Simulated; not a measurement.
Level of theory: DFT PBE, scalar-relativistic, plane waves, PAW. All cells share a 420 eV cutoff and Γ-centred k meshes spaced at most about 0.3 Å⁻¹ (about 0.25 or finer for metals, 2π included). No spin polarisation.

Temperature and zero-point effects are left out.

Two forms of Ti₃Si₄Ni were relaxed alike.

A. Space group Pmm2 (No. 25), orthorhombic, a = 3.400 Å, b = 6.324 Å, c = 5.273 Å. Ti on a site of symmetry mm2 is surrounded by 6 Si at 2.62–2.69 Å, 4 Ti at 2.75 Å, 2 Ni at 3.17 Å and 2 Ti at 3.40 Å; Ti on a site of symmetry m is surrounded by 6 Si at 2.59–2.68 Å, 2 Ti at 2.75 Å, 2 Ni at 2.78 Å, 1 Ti at 3.00 Å and 3 Ti at 3.32–3.40 Å; Si on a site of symmetry mm2 is surrounded by 6 Ti at 2.62–2.68 Å, 4 Si at 2.77 Å, 2 Si at 3.16 Å and 2 Si at 3.40 Å; around Si on a second site of symmetry mm2 lie 1 Ni at 2.41 Å, 4 Ti at 2.59 Å, 4 Si at 2.65 Å, 1 Ni at 2.86 Å and 2 Si at 3.16 Å; Ni is surrounded by 5 Si at 2.41–2.48 Å, 4 Ti at 2.78 Å, 1 Si at 2.86 Å and 2 Ti at 3.17 Å; 1 more site not described.

B. Space group P4mm (No. 99), tetragonal, a = 4.667 Å, c = 5.215 Å. Around Ti on a site of symmetry 2mm lie 6 Si at 2.60–2.67 Å, 2 Ti at 2.69 Å, 2 Ni at 2.78 Å and 4 Ti at 3.30 Å; Ti on a site of symmetry 4mm has 6 Si at 2.58–2.66 Å, 4 Ti at 2.69 Å and 4 Ni at 3.30 Å; Si on a site of symmetry 2mm has 2 Ni at 2.58 Å, 4 Ti at 2.60–2.66 Å, 4 Si at 2.67–2.72 Å and 4 Si at 3.30 Å; around Si on a site of symmetry 4mm lie 6 Ti at 2.58–2.67 Å, 4 Si at 2.67 Å and 4 Si at 3.30 Å; Ni has 6 Si at 2.50–2.72 Å, 4 Ti at 2.78 Å and 4 Ti at 3.30 Å; 1 more site not described.

Task: Which placement of the atoms is lower in energy, and by how much?

Result: A is lower, by 42 meV/atom. The two share one framework of sites and differ in which element sits where. A has space group Pmm2 (No. 25), 14.2 Å³/atom and no gap on its mesh; B has space group P4mm (No. 99), 14.2 Å³/atom and no gap. Counting Si atoms around Ni and Ti (those within 1.25 times the shortest such distance or 1.15 times the sum of covalent radii; a plus sign parts nearer from farther groups), A has Ti 6, Ni 5+1 and B has Ti 6, Ni 6. Both come from invented guesses. The lowest form computed isn't among them: it has space group Pmm2 (No. 25), 14.3 Å³/atom and lies 47 meV/atom below the best shown.

Cells relaxed within their symmetry can be saddle points.
